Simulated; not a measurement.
Trial structures of TbS: starts and ends

These are results of DFT PBE, scalar-relativistic, plane waves, PAW, and for the lanthanide a 4f-in-core norm-conserving potential, not measurements. Settings: cutoff 690 eV, Γ-centred meshes spaced at most about 0.3 Å⁻¹, and about 0.25 Å⁻¹ or finer for metals (2π included), Gaussian smearing. No spin polarisation in the final relaxations.

Each guess was relaxed in cell and atoms at zero pressure, within the symmetry of its start. Temperature and zero-point effects are left out. Coordination counts S atoms around Tb (those within 1.25 times the shortest such distance or 1.15 times the sum of covalent radii, 1.27 where that leaves under three).

```json
{"guess": "1", "made from": "SrHg type", "start group": "Pm-3m", "V start (Å³/atom)": "26.8", "end group": "Pm-3m (caesium chloride)", "V end (Å³/atom)": "19.9", "coordination at the end": "Tb 8", "gap on mesh (eV)": "0", "E over the lowest end (meV/atom)": "350"}
{"guess": "2", "made from": "SiGe type", "start group": "F-43m", "V start (Å³/atom)": "30.7", "end group": "F-43m (zinc blende)", "V end (Å³/atom)": "28.9", "coordination at the end": "Tb 4", "gap on mesh (eV)": "0", "E over the lowest end (meV/atom)": "430"}
{"guess": "3", "made from": "random cell", "start group": "P6/mmm", "V start (Å³/atom)": "28.7", "end group": "?", "V end (Å³/atom)": "?", "coordination at the end": "?", "gap on mesh (eV)": "?", "E over the lowest end (meV/atom)": "?"}
{"guess": "4", "made from": "TbP type", "start group": "Fm-3m", "V start (Å³/atom)": "24.9", "end group": "Fm-3m (rock salt)", "V end (Å³/atom)": "21.3", "coordination at the end": "Tb 6", "gap on mesh (eV)": "0", "E over the lowest end (meV/atom)": "0"}
```

Guess 3 as it starts:

```
CELL_PARAMETERS angstrom
4.07219 0.00000 0.00000
-2.03610 3.52662 0.00000
0.00000 0.00000 8.00453
ATOMIC_POSITIONS crystal
Tb 0.00000 0.00000 0.71744
Tb 0.00000 0.00000 0.28256
S 0.33333 0.66667 0.00000
S 0.66667 0.33333 0.00000
```

Question: Fill in the missing row: what does this guess relax into, and where does it rank?

Answer: It ends in space group P6/mmm (No. 191), with a = 4.477 Å, c = 6.381 Å, 27.7 Å³/atom and no gap; its coordination is Tb 6. It lies 1.37 eV/atom over the lowest end, above guess 2 and so the highest of the set. Counting S atoms around Tb, this end and the lowest (guess 4) both have Tb 6.

```
Tb S
1.0
     4.47731    0.00000    0.00000
    -2.23866    3.87747    0.00000
     0.00000    0.00000    6.38060
Tb S
2 2
Direct
  0.00000 0.00000 0.77357
  0.00000 0.00000 0.22643
  0.33333 0.66667 0.00000
  0.66667 0.33333 0.00000
```

Formation energies are uncorrected and refer to the elements' standard structures at the same level.

Question: Is the lowest end bound against the elements?

Answer: Yes: its formation energy is −2.00 eV/atom. A negative formation energy is needed for stability but isn't enough: competing phases decide.

In Fm-3m, Pm-3m, F-43m an odd number of valence electrons (the lanthanide is held trivalent, its 4f shell in the core) allows no gap without spin; another valence of the lanthanide, a larger cell or a magnetic state could open one. A magnetic state wasn't ruled out in cells without spin, among them Pm-3m. The reference form of S is held partly by dispersion forces, which this level lacks. Cells relaxed within their symmetry can be saddle points. The part of the Crystallography Open Database at hand lists TbS in space group No. 225; sharing a group (Fm-3m) doesn't make a cell the listed structure. Some structure types and database cells were kept out of the candidates from the start, so a known form may be missing.

The lanthanide is trivalent by construction, without f bands, f moments or other valences. The reference runs of the other elements, and any phases without the lanthanide, used 420 eV, which shifts energies against them by under 10 meV/atom. The lanthanide's reference is the lowest of its hcp, dhcp and fcc cells.

Timing: 4 of the runs behind this (PBE cell relaxation; inputs of 2 to 4 atoms) took 19 s to 3 min of wall time each, on one thread of Intel Xeon at 2.7 GHz. Launch command: `dft run input.yaml --threads 1 --pin off --max-ram 2560MiB --backend cpu --events-out ev --progress --plain --runs-dir out`. The hosts were shared, so the times are rough. The program was a development build.
